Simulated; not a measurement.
Equilibrium properties in the bcc structure, computed with r²SCAN (all-electron LAPW, point nucleus), no spin polarisation, no spin–orbit coupling, Fermi–Dirac smearing of 0.1 eV, k-spacing 0.18 to 0.19 Å⁻¹:

```json
{"crystal": "K", "a₀ (Å)": "5.350", "V₀ (Å³/atom)": "76.55", "B₀ (GPa)": "3.4"}
{"crystal": "Cr", "a₀ (Å)": "2.829", "V₀ (Å³/atom)": "11.32", "B₀ (GPa)": "277"}
{"crystal": "Mn", "a₀ (Å)": "2.760", "V₀ (Å³/atom)": "10.51", "B₀ (GPa)": "303"}
{"crystal": "Nb", "a₀ (Å)": "3.306", "V₀ (Å³/atom)": "18.07", "B₀ (GPa)": "173"}
{"crystal": "Mo", "a₀ (Å)": "3.151", "V₀ (Å³/atom)": "15.64", "B₀ (GPa)": "274"}
{"crystal": "W", "a₀ (Å)": "3.169", "V₀ (Å³/atom)": "15.91", "B₀ (GPa)": "319"}
```

Task: Give the same for Fe, Ta, V.

Result: 
| crystal | a₀ (Å) | V₀ (Å³/atom) | B₀ (GPa) |
| --- | --- | --- | --- |
| Fe | 2.730 | 10.17 | 296 |
| Ta | 3.304 | 18.03 | 202 |
| V | 2.984 | 13.29 | 192 |

Model structures, not the usual forms at ambient conditions (metastable or hypothetical): Mn. The real material (Cr, Fe) is magnetic: without spin this is a model state, and volume, stiffness and gap can lie far from those of the magnetic ground state. The k-mesh is modest, so these values aren't fully converged in k. Spin polarisation is left out, and a magnetic state may lie lower for Mn.
